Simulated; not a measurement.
ReSe2: single point with PBE+U

The system is ReSe2.

```
Re Se
1.0
     3.28650   -2.01469    0.00000
     3.28650    2.01469    0.00000
    -0.00647    0.00000    9.26932
Re Se
2 4
Direct
  0.00000 0.00000 0.00000
  0.00000 0.00000 0.50000
  0.68790 0.68790 0.14445
  0.68790 0.68790 0.64445
  0.31210 0.31210 0.35555
  0.31210 0.31210 0.85555
```

The cell comes from a database or a generator and needn't be the stable form of this composition.

The cell isn't the ideal one: another cell of the same crystal, with 6 atoms.

```
Program             : unnamed code
Task                : single point
Functional          : PBE
Potentials or basis : built-in PAW
Cutoff              : 420 eV (not typed: the program's choice for these potentials)
k mesh              : 6 × 6 × 2
Occupations         : gaussian, width 0.05 eV
Spin                : collinear spin, antiferromagnetic start
Starting moments    : [1.0, -1.0, 0.0, 0.0, 0.0, 0.0] μB
Hubbard terms       : Re d U = 7 eV
Hubbard projectors  : ortho-atomic (the default)
Double counting     : fll (the default)
```

```
Pressure               : 14.0 GPa
Largest force          : 1.835 eV/Å
Band gap on the k mesh : none (metal or under the smearing width)
Net moment             : 0.00 μB per cell
Absolute moment        : 8.09 μB per cell
Site moments           : Re +2.57, -2.57; Se -0.13, +0.13 μB
```

Forces in eV/Å, atoms in the order of the input:
```
Re   0.000  0.000  0.000
Re   0.000  0.000  0.000
Se  -1.828  0.000  0.154
Se  -1.828  0.000  0.154
Se   1.828  0.000 -0.154
Se   1.828  0.000 -0.154
```

Stress tensor (GPa, compression positive):
```
 19.60   0.00 -10.43
  0.00   5.07   0.00
-10.43   0.00  17.46
```

Levels at points of the mesh, in eV from the Fermi level:
Spin up:
| k point | band 43 | band 44 | band 45 | band 46 | band 47 | band 48 | band 49 | band 50 | band 51 | band 52 |
| --- | --- | --- | --- | --- | --- | --- | --- | --- | --- | --- |
| (0.00, 0.00, 0.00) | -2.86 | -2.22 | -1.73 | -0.98 | 0.19 | 0.40 | 1.10 | 1.80 | 1.85 | 2.51 |
| (0.00, 0.00, -0.50) | -2.03 | -1.95 | -1.80 | -1.29 | -1.08 | 1.10 | 1.65 | 1.70 | 1.87 | 2.16 |
| (0.00, -0.50, 0.00) | -3.85 | -3.26 | -3.10 | -2.51 | -0.78 | 0.39 | 0.97 | 1.64 | 2.76 | 2.96 |
| (0.00, -0.50, -0.50) | -3.32 | -3.08 | -2.89 | -2.24 | -1.49 | 1.03 | 1.25 | 1.74 | 2.44 | 2.55 |
| (-0.50, -0.50, 0.00) | -3.78 | -3.12 | -3.01 | -2.77 | -2.11 | 0.51 | 0.99 | 1.69 | 2.44 | 2.68 |
| (-0.50, -0.50, -0.50) | -3.95 | -3.86 | -2.77 | -2.55 | -1.99 | 0.77 | 1.49 | 1.60 | 2.15 | 2.55 |
Spin down:
| k point | band 44 | band 45 | band 46 | band 47 | band 48 | band 49 | band 50 | band 51 |
| --- | --- | --- | --- | --- | --- | --- | --- | --- |
| (0.00, 0.00, 0.00) | -2.22 | -1.73 | -0.98 | 0.19 | 0.40 | 1.10 | 1.80 | 1.85 |
| (0.00, 0.00, -0.50) | -1.95 | -1.80 | -1.29 | -1.08 | 1.10 | 1.65 | 1.70 | 1.87 |
| (0.00, -0.50, 0.00) | -3.26 | -3.10 | -2.51 | -0.78 | 0.39 | 0.97 | 1.64 | 2.76 |
| (0.00, -0.50, -0.50) | -3.08 | -2.89 | -2.24 | -1.49 | 1.03 | 1.25 | 1.74 | 2.44 |
| (-0.50, -0.50, 0.00) | -3.12 | -3.01 | -2.77 | -2.11 | 0.51 | 0.99 | 1.69 | 2.44 |
| (-0.50, -0.50, -0.50) | -3.86 | -2.77 | -2.55 | -1.99 | 0.77 | 1.49 | 1.60 | 2.15 |

Eigenvalues of the final occupation matrices:
| site | spin | trace | eigenvalues |
| --- | --- | --- | --- |
| site 1 | 1 | 4.48 | 0.71 0.81 0.98 0.98 0.99 |
| site 1 | 2 | 0.92 | 0.04 0.07 0.08 0.30 0.43 |
| site 2 | 1 | 0.92 | 0.04 0.07 0.08 0.30 0.43 |
| site 2 | 2 | 4.48 | 0.71 0.81 0.98 0.98 0.99 |

Run time: 18 s on 2 threads of AMD EPYC (Zen 3) (shared host), peak memory 0.73 GiB.

Caveat: the magnetic or orbital state may not be the lowest; forces of over 1 eV/Å show positions far from the minimum, so gaps and moduli don't describe the material at rest. Spin-orbit coupling is left out, which matters for the levels of Re.
